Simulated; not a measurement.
**LDA, PBE, PBEsol and r²SCAN on Nb**

```xyz
1
Lattice="-1.6549 1.6549 1.6549 1.6549 -1.6549 1.6549 1.6549 1.6549 -1.6549" Properties=species:S:1:pos:R:3 pbc="T T T"
Nb    0.0000    0.0000    0.0000
```

The cell was built from the bcc type and relaxed in the same program, and has space group Im-3m; it needn't be a known or the stable phase.

Spin polarisation is left out, and whether a magnetic state lies lower isn't shown here.

One fixed cell is solved with several functionals by LAPW (all electrons), scalar-relativistically. A positive pressure means that the functional wants a larger cell.

Settings: a Γ-centred 16×16×16 k mesh, Fermi–Dirac smearing of 0.08 eV, basis error target 1 meV/atom, no spin polarisation.

```json
{"setting": "PBE", "P (GPa)": "-0.01", "lowest level at Γ above −25 eV, from the valence-band top or, without a gap, the Fermi level (eV)": "-5.91"}
{"setting": "LDA", "P (GPa)": "-9.85", "lowest level at Γ above −25 eV, from the valence-band top or, without a gap, the Fermi level (eV)": "-5.92"}
{"setting": "PBEsol", "P (GPa)": "-5.99", "lowest level at Γ above −25 eV, from the valence-band top or, without a gap, the Fermi level (eV)": "-5.94"}
{"setting": "r²SCAN", "P (GPa)": "-1.14", "lowest level at Γ above −25 eV, from the valence-band top or, without a gap, the Fermi level (eV)": "-6.28"}
```

Time and hardware: 4 timed runs behind this needed 8.6 to 10 s of wall time each, on one thread (processor not recorded). The program was a development build.
